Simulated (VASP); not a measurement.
## AlAs (strained wurtzite): one PBE single-point calculation in two programs

```yaml
crystal:
  lattice:
    - [4.08712, 0.00000, 0.00000]
    - [-2.04356, 3.53955, 0.00000]
    - [0.00000, 0.00000, 6.53118]
  atoms:
    - { symbol: Al, position: [0.33333, 0.66667, 0.99832] }
    - { symbol: Al, position: [0.66667, 0.33333, 0.49832] }
    - { symbol: As, position: [0.33333, 0.66667, 0.37668] }
    - { symbol: As, position: [0.66667, 0.33333, 0.87668] }
```

The two codes use different PAW datasets and cutoffs. VASP's cell holds 16 valence electrons and the unnamed code's 36. The unnamed code's stress includes a Pulay correction; VASP's doesn't.

Cutoffs: 520 eV in VASP, 420 eV in the unnamed code. k meshes: 12×12×4 and 12×12×4.

```
                                VASP    unnamed
gap between bands v and c    1.38 eV    1.39 eV
         least direct gap    1.38 eV    1.39 eV
                 pressure   -0.2 GPa   -0.3 GPa
            largest force  0.02 eV/Å  0.02 eV/Å
```

Band v is the last that the valence electrons fill when counted band by band, and c is the next. Levels in eV from the top of v, the unnamed code:

| point | v−1 | v | c | c+1 |
| --- | --- | --- | --- | --- |
| Γ | -0.07 | 0.00 | 1.39 | 1.77 |
| M | -1.96 | -0.90 | 1.63 | 2.97 |
| K | -2.54 | -2.30 | 2.34 | 5.73 |
| A | -0.64 | -0.64 | 2.22 | 2.22 |
| L | -1.60 | -1.60 | 1.95 | 1.95 |
| H | -1.17 | -1.17 | 2.77 | 2.77 |

VASP:

```
point    v−1      v     c   c+1
    Γ  -0.07   0.00  1.38  1.77
    M  -1.97  -0.90  1.62  2.97
    K  -2.55  -2.31  2.33  5.72
    A  -0.64  -0.64  2.21  2.21
    L  -1.60  -1.60  1.94  1.94
    H  -1.18  -1.18  2.76  2.76
```

Forces (eV/Å), VASP:

```json
{"atom": "Al", "Fx": "0.000", "Fy": "0.000", "Fz": "-0.021"}
{"atom": "Al", "Fx": "0.000", "Fy": "0.000", "Fz": "-0.021"}
{"atom": "As", "Fx": "0.000", "Fy": "0.000", "Fz": "0.021"}
{"atom": "As", "Fx": "0.000", "Fy": "0.000", "Fz": "0.021"}
```

unnamed code:

| atom | Fx | Fy | Fz |
| --- | --- | --- | --- |
| Al | 0.000 | 0.000 | -0.020 |
| Al | 0.000 | 0.000 | -0.020 |
| As | 0.000 | 0.000 | 0.020 |
| As | 0.000 | 0.000 | 0.020 |

The PBE single point behind this (4 atoms in its input) needed 92 s (wall time) on one MPI rank of Intel Xeon Platinum 8488C. Command: `mpirun -np 1 vasp_std`. The host was shared with other jobs, which can slow a run.
